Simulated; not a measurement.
Computed with an electronic-structure code, DFT PBE, scalar-relativistic, plane waves, PAW, and for the lanthanide a 4f-in-core norm-conserving potential. Settings of the last relaxation (2-atom cell): 690 eV, 16×16×16 k points, Gaussian smearing of 0.10 eV, no spin polarisation.

The zero of energy is the elements' standard structures at the same level; no fitted shifts are applied.

Question: Find a candidate cubic metal with formula SmSb, with a formation energy near −1.19 eV/atom and about 31 Å³ per atom, in a cell of 2 atoms.

Answer: SmSb, space group Fm-3m (No. 225). Sm has 6 Sb at 3.15 Å; Sb is surrounded by 6 Sm at 3.15 Å.

```cif
data_structure
_symmetry_space_group_name_H-M 'Fm-3m'
_symmetry_Int_Tables_number 225
_cell_length_a 6.3040
_cell_length_b 6.3040
_cell_length_c 6.3040
_cell_angle_alpha 90.000
_cell_angle_beta 90.000
_cell_angle_gamma 90.000
_cell_volume 250.53
loop_
_atom_site_label
_atom_site_type_symbol
_atom_site_symmetry_multiplicity
_atom_site_Wyckoff_symbol
_atom_site_fract_x
_atom_site_fract_y
_atom_site_fract_z
_atom_site_occupancy
Sm1 Sm 4 b 0.50000 0.00000 0.00000 1
Sb1 Sb 4 a 0.00000 0.00000 0.00000 1
```

| Quantity | Value |
| --- | --- |
| Volume per atom | 31.32 Å³ |
| Density | 7.21 g/cm³ |
| Formation energy | −1.19 eV/atom |
| Gap on the 16×16×16 mesh of the 2-atom cell | 0 eV (a metal) |

The cell was reached from a generator's guess, though it ends in a space group that the Crystallography Open Database lists for this formula. The answer needn't be unique; the calculation gave this one.

These runs have no spin–orbit coupling, which can matter for Sb. A structure relaxed within its symmetry needn't be a true minimum.

The lanthanide is trivalent by construction, without f bands, f moments or other valences. The reference runs of the other elements, and any phases without the lanthanide, used 420 eV, which shifts energies against them by under 10 meV/atom. The lanthanide's reference is the lowest of its hcp, dhcp and fcc cells.

Wall times with 2 atoms in the input, where recorded: PBE single point, 2 s; PBE cell relaxation (2 runs), 11 to 41 s each. They ran on one thread of Arm Neoverse V1. Launch command: `dft run input.yaml --threads 1 --pin off --max-ram 2560MiB --backend cpu --events-out ev --progress --plain --runs-dir out`. The times give a sense of scale, and aren't a controlled comparison. The hosts were shared, so the times are rough. The program was a development build.
